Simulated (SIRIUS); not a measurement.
Here is a SIRIUS 7.10.0 calculation.

File sirius.json:

```json
{
  "control": {
    "processing_unit": "cpu",
    "verbosity": 1,
    "num_bands_to_print": 20,
    "print_forces": false,
    "print_stress": true
  },
  "parameters": {
    "electronic_structure_method": "pseudopotential",
    "xc_functionals": ["XC_GGA_X_PBE", "XC_GGA_C_PBE"],
    "gk_cutoff": 10.2,
    "pw_cutoff": 20.4,
    "ngridk": [7, 7, 7],
    "shiftk": [0, 0, 0],
    "smearing": "fermi_dirac",
    "smearing_width": 0.0018374661,
    "num_bands": 20,
    "num_mag_dims": 0,
    "num_dft_iter": 100,
    "energy_tol": 1e-08,
    "density_tol": 1e-06
  },
  "iterative_solver": {
    "type": "davidson",
    "min_tolerance": 1e-09,
    "tolerance_scale": [0.1, 0.25]
  },
  "mixer": {
    "type": "anderson",
    "beta": 0.7,
    "max_history": 8
  },
  "settings": {
    "tol_ne": 1e-10,
    "pseudo_grid_cutoff": 6.5
  },
  "unit_cell": {
    "lattice_vectors": [
      [4.823621572146, 0.0, 0.0],
      [0.0, 4.823621572146, 0.0],
      [0.0, 0.0, 4.823621572146]
    ],
    "atom_coordinate_units": "lattice",
    "atom_types": ["Cu", "O"],
    "atom_files": {
      "Cu": "Cu.json",
      "O": "O.json"
    },
    "atoms": {
      "Cu": [
        [0.0, 0.0, 0.0]
      ],
      "O": [
        [0.5, 0.5, 0.5]
      ]
    }
  }
}
```

Potentials or basis: PseudoDojo 0.5 PBE stringent (scalar relativistic).

Run with:

```bash
$ upf_to_json Cu.upf
$ upf_to_json O.upf
$ OMP_NUM_THREADS=1 sirius.scf --input=sirius.json --output=out.json --task=3 --volume_scale0=0.94 --volume_scale1=1.06 --num_eos_points=7
```

(1) Estimate the equilibrium volume.

(2) Predict the bulk modulus.

Answers

(1) 9.13 Å³/atom (rough: see the caveat).

(2) 174 GPa (rough).

Caveat: the minimum lies near or beyond the end of the volumes run; the run has no spin polarisation.

The SIRIUS run behind this (2 atoms in its input) took 2.6 min (wall time) on one thread of Arm Neoverse V1. The host was shared with other jobs, which can slow a run.
